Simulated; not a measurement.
**How the vibrations of HgTe₂ change with volume**

Computed with DFT PBEsol, scalar-relativistic, plane waves, PAW. Cutoff 420 eV, 10×10×8 k-points (Γ-centred), Fermi-Dirac smearing of 0.15 eV. No spin polarisation. Phonons by linear response, acoustic sum rule imposed.

The cell, relaxed at this level:
```cif
data_structure
_symmetry_space_group_name_H-M 'P 1'
_symmetry_Int_Tables_number 1
_cell_length_a 4.3036
_cell_length_b 4.3036
_cell_length_c 6.0977
_cell_angle_alpha 111.828
_cell_angle_beta 111.828
_cell_angle_gamma 84.393
_cell_volume 97.21
loop_
_atom_site_label
_atom_site_type_symbol
_atom_site_fract_x
_atom_site_fract_y
_atom_site_fract_z
_atom_site_occupancy
Hg1 Hg 0.00000 0.00000 0.00000 1
Te1 Te 0.49253 0.49253 0.25689 1
Te2 Te 0.50747 0.50747 0.74311 1
```

The cell was built by swapping an element in a database structure (itself possibly hypothetical) and relaxing; it need not be the stable form of this composition. In a metal, frequencies depend on the k mesh and the smearing, soft modes most. Spin–orbit coupling is left out, which can shift energies with elements as heavy as these.

Cells at 0.98 and 1.02 times the equilibrium volume were relaxed in shape and atoms as far as symmetry leaves them free; γ = −d ln ν / d ln V, modes matched by rank.

(1) Give the optical frequencies at Γ (cm⁻¹) at the three volumes and the mode Grüneisen parameters.

(2) What pressures hold the two strained cells, and what bulk modulus follows?

Answers

(1)
| 0.98 V | V | 1.02 V | γ | degeneracy |
| --- | --- | --- | --- | --- |
| 17i | 22i | 26i | – | 1 |
| 42 | 35 | 27 | 10.99 | 1 |
| 48 | 47 | 47 | 0.58 | 1 |
| 103 | 102 | 100 | 0.75 | 1 |
| 114 | 118 | 121 | -1.37 | 1 |
| 165 | 165 | 166 | -0.18 | 1 |

i marks imaginary modes: the cell is unstable against these displacements at all three volumes, and γ isn't given for them.

(2) 0.38 GPa at 0.98 V and -0.37 GPa at 1.02 V, so B = −dP/d ln V ≈ 19 GPa.

Wall-clock times, where recorded: PBEsol cell relaxation (3 atoms), 2.2 min; PBEsol fixed-volume relaxation (2 runs, 3 atoms), 2.5 to 3.1 min each; PBEsol phonon run (3 runs), 3.6 to 3.7 min each. They ran on 2 threads of Arm Neoverse V1. Launch command: `dft run input.yaml --threads 2 --pin off --max-ram 7168MiB --backend cpu --events-out ev --progress --plain --runs-dir out`. This isn't a like-for-like benchmark. The hosts were shared with other jobs. The program was a development build.
